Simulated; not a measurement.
A run on CdTeO3 placed in the structure of KZnF3 (space group No. 221) left the output below. The starting cell was estimated from covalent radii.

Starting structure:
```xyz
5
Lattice="4.3585 0.0000 0.0000 0.0000 4.3585 0.0000 0.0000 0.0000 4.3585" Properties=species:S:1:pos:R:3 pbc="T T T"
Cd    0.0000    0.0000    0.0000
Te    2.1792    2.1792    2.1792
O     0.0000    2.1792    2.1792
O     2.1792    0.0000    2.1792
O     2.1792    2.1792    0.0000
```

Abridged output:
```
Functional definition: PBEsol
Crystal: 5 atoms, lattice volume = 82.795 Å³
Basis set: ecut = 420 eV, 1647 PW (Γ)
Bands: 33, of which v1, the nominal top of the filled ones, is band 27 counted from 1 (26 counted from 0)
Symmetry: 48 space group operations
Space group: Pm-3m (ITA 221)
k-points: 20 of 216
preconditioner: auto → LDOS  [σ=0.030 eV  ℏωp=24.5 eV  β→1.0]
relax step 1: F+E_penalty+E_count = -16763.08308020 eV  P = -15.090 GPa  Ω = 82.795 Å³
relax step 2: F+E_penalty+E_count = -16763.77526875 eV  P = -1.406 GPa  Ω = 71.267 Å³
relax step 3: F+E_penalty+E_count = -16763.78172378 eV  P = +0.503 GPa  Ω = 70.263 Å³
relax step 4: F+E_penalty+E_count = -16763.78119033 eV  P = +0.006 GPa  Ω = 70.525 Å³
relax step 5: F+E_penalty+E_count = -16763.76282776 eV  P = -0.502 GPa  Ω = 70.525 Å³  (SCF on a basis re-selected at this cell)
relax step 6: F+E_penalty+E_count = -16763.76414004 eV  P = +0.010 GPa  Ω = 70.260 Å³
relax step 7: F+E_penalty+E_count = -16763.76320765 eV  P = -0.005 GPa  Ω = 70.260 Å³  (SCF on a basis re-selected at this cell)
SCF converged after 8 iterations
Free energy (F): -16763.763208 eV
Internal energy: -16763.755709 eV  (E = F + TS)
E sigma→0 (E₀):  -16763.759458 eV
Entropy (-TS):   -0.007499 eV (-1.500 meV/atom)
Fermi energy:    11.584207 eV
--- Per-component energies (eV) ---
  E_band       = -659.589562
  E_kinetic    = 1209.868625
  E_local      = -4990.407874
  E_nonlocal   = -125.302807
  E_hartree    = 2439.683203
  E_xc         = -516.351826
  E_vxc        = -604.217394
  E_paw        = -9056.532627
  E_vpaw       = -1028.903467
  E_ewald      = -5725.541989
  E_core_change = 0.822639
  E_smearing   = -0.007499
--- Stress (GPa, compression-positive) ---
       -0.005145       0.000000       0.000000
        0.000000      -0.005145       0.000000
        0.000000       0.000000      -0.005145
  P = ⅓ Tr σ = -0.0051 GPa (-0.051 kbar)
--- Relaxed structure (5 steps of the walk, 5 accepted, 2 SCFs on fresh bases) ---
  F+E_penalty+E_count = -16763.76320765 eV
  cell:  # Å, volume = 70.2596 Å³
    - [4.126374, 0.000000, 0.000000]
    - [0.000000, 4.126374, 0.000000]
    - [0.000000, 0.000000, 4.126374]
  atoms:
    - { symbol: Cd, position: [0.000000, 0.000000, 0.000000] }
    - { symbol: Te, position: [0.500000, 0.500000, 0.500000] }
    - { symbol: O, position: [0.000000, 0.500000, 0.500000] }
    - { symbol: O, position: [0.500000, 0.000000, 0.500000] }
    - { symbol: O, position: [0.500000, 0.500000, 0.000000] }
```

Q: Which of these blocks stood in the input: relax, gw, phonons, dielectric, magnetization (spin_orbit)?

A: relax. The relax steps with a changing cell volume need the relax block with cell.

Q: Which k mesh was typed?

A: 6×6×6, Γ-centred.

Q: How were the bands filled?

A: With smearing of width σ = 0.03 eV (Fermi-Dirac in this run).

Run as `dft run input.yaml --threads 2 --pin off --max-ram 2211MiB --backend cpu --events-out ev --progress --plain --runs-dir out`. Wall time 16 s on 2 threads of AMD EPYC (Zen 3) (shared host); peak host memory 0.42 GiB.

No spin polarisation. The prototype was imposed, so other structures may be more stable.

Where bands overlap the cell is a metal at that level, and these k meshes limit energies, forces and stress. Overlaps of a few tenths of an eV in semilocal functionals can be an artefact that a hybrid or GW lifts.
